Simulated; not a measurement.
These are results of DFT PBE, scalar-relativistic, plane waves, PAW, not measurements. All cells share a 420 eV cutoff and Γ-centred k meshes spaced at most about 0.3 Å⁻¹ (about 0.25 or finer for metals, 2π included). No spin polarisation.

These are static total energies at zero pressure.

Two relaxed structures of Be3ZnSe:

A.

```xyz
10
Lattice="3.6622 0.0000 0.0000 -1.8311 3.1715 0.0000 0.0000 0.0000 11.9719" Properties=species:S:1:pos:R:3 pbc="T T T"
Be    1.8311    1.0572    1.0576
Be    1.8311    1.0572    5.7557
Be    1.8311    1.0572    8.2017
Be    0.0000    0.0000    4.2942
Be    0.0000    0.0000    8.7627
Be    0.0000    2.1144    7.6255
Zn    0.0000    0.0000    6.5675
Zn    0.0000    2.1144    9.8772
Se    1.8311    1.0572    3.3989
Se    0.0000    2.1144    0.3919
```

B.

```xyz
10
Lattice="3.7968 0.0000 0.0000 0.0000 5.7618 0.0000 0.0000 0.0000 6.4458" Properties=species:S:1:pos:R:3 pbc="T T T"
Be    0.0000    1.1391    2.6593
Be    0.0000    4.6227    2.6593
Be    1.8984    1.7418    3.7865
Be    1.8984    4.0200    3.7865
Be    1.8984    0.0000    2.5666
Be    0.0000    2.8809    3.8792
Zn    0.0000    0.0000    0.5989
Zn    1.8984    2.8809    5.8469
Se    1.8984    0.0000    5.4539
Se    0.0000    2.8809    0.9919
```

**Question.** Which form is favoured at zero pressure, and by what margin per atom?

**Answer.** A is lower, by 155 meV/atom. A has space group P3m1 (No. 156), 13.9 Å³/atom and no gap on its mesh; B has space group Pmmn (No. 59), 14.1 Å³/atom and no gap. Counting Be or Zn atoms around Se (for each partner element, those within 1.25 times its shortest distance or 1.15 times the sum of covalent radii, where it is the nearest in units of that sum or under 1.3; a slash parts the counts of unlike sites), A has Se 4/5 and B has Se 7. Both come from invented guesses.

Cells relaxed within their symmetry can be saddle points.
